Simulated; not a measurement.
All numbers below come from DFT PBE, scalar-relativistic, plane waves, PAW. All cells share a 420 eV cutoff and Γ-centred k meshes spaced at most about 0.3 Å⁻¹ (about 0.25 or finer for metals, 2π included). No spin polarisation.

Each guess is relaxed in cell and atoms at zero pressure, on a coarse mesh first where it starts far from rest and then on a converged one. The steps can't lower the symmetry of the start, but it can rise. Energies are static (0 K, no zero-point motion).

Two unrelaxed guesses for GeBr5:

A.

```yaml
crystal:
  lattice:
    - [6.53543, 0.00000, 0.00000]
    - [-3.26771, 5.65985, 0.00000]
    - [0.00000, 0.00000, 6.02994]
  atoms:
    - { symbol: Ge, position: [0.00000, 0.00000, 0.00000] }
    - { symbol: Br, position: [0.66667, 0.33333, 0.00000] }
    - { symbol: Br, position: [0.31942, 0.00000, 0.50000] }
    - { symbol: Br, position: [0.68058, 0.68058, 0.50000] }
    - { symbol: Br, position: [0.00000, 0.31942, 0.50000] }
    - { symbol: Br, position: [0.33333, 0.66667, 0.00000] }
```

B.

```yaml
crystal:
  lattice:
    - [6.51363, 0.00000, 0.00000]
    - [-3.25681, 5.64097, 0.00000]
    - [0.00000, 0.00000, 5.47283]
  atoms:
    - { symbol: Ge, position: [0.00000, 0.00000, 0.00000] }
    - { symbol: Br, position: [0.00000, 0.50000, 0.50000] }
    - { symbol: Br, position: [0.33333, 0.66667, 0.00000] }
    - { symbol: Br, position: [0.66667, 0.33333, 0.00000] }
    - { symbol: Br, position: [0.50000, 0.00000, 0.50000] }
    - { symbol: Br, position: [0.50000, 0.50000, 0.50000] }
```

Task: Do they relax into the same structure? If not, which is lower?

Result: No. A ends lower, by 228 meV/atom. A: P-62m at 37.2 Å³/atom → P-62m at 42.6 Å³/atom; B: P6/mmm at 33.5 Å³/atom → P6/mmm at 40.4 Å³/atom. Counting Br atoms around Ge (those within 1.25 times the shortest such distance or 1.15 times the sum of covalent radii; the shortest distance is added where it is long for a bond), the end of A has Ge 6 and the end of B has Ge 6 from 3.2 Å. End of A. Conventional cell: a = 9.667 Å, c = 3.158 Å. Ge is surrounded by 6 Br at 2.60 Å and 2 Ge at 3.16 Å; Br on a site of symmetry -6 has 2 Br at 3.16 Å; Br on a site of symmetry m2m is surrounded by 2 Ge at 2.60 Å. End of B. Conventional cell: a = 5.545 Å, c = 9.111 Å. Ge is surrounded by 6 Br at 3.20 Å; Br on a site of symmetry mmm has 4 Br at 2.77 Å; around Br on a site of symmetry -6m2 lie 3 Ge at 3.20 Å and 3 Br at 3.20 Å.

Cells without such a test can be saddle points. Shaken at random and relaxed again, the end of A came back. Weakly bound directions are ill-defined at this level, which has no dispersion term (P-62m, P6/mmm), and this can change margins and order among such cells. In P-62m, P6/mmm an odd number of electrons in the primitive cell allows no gap without spin; a larger cell or a magnetic state could open one.
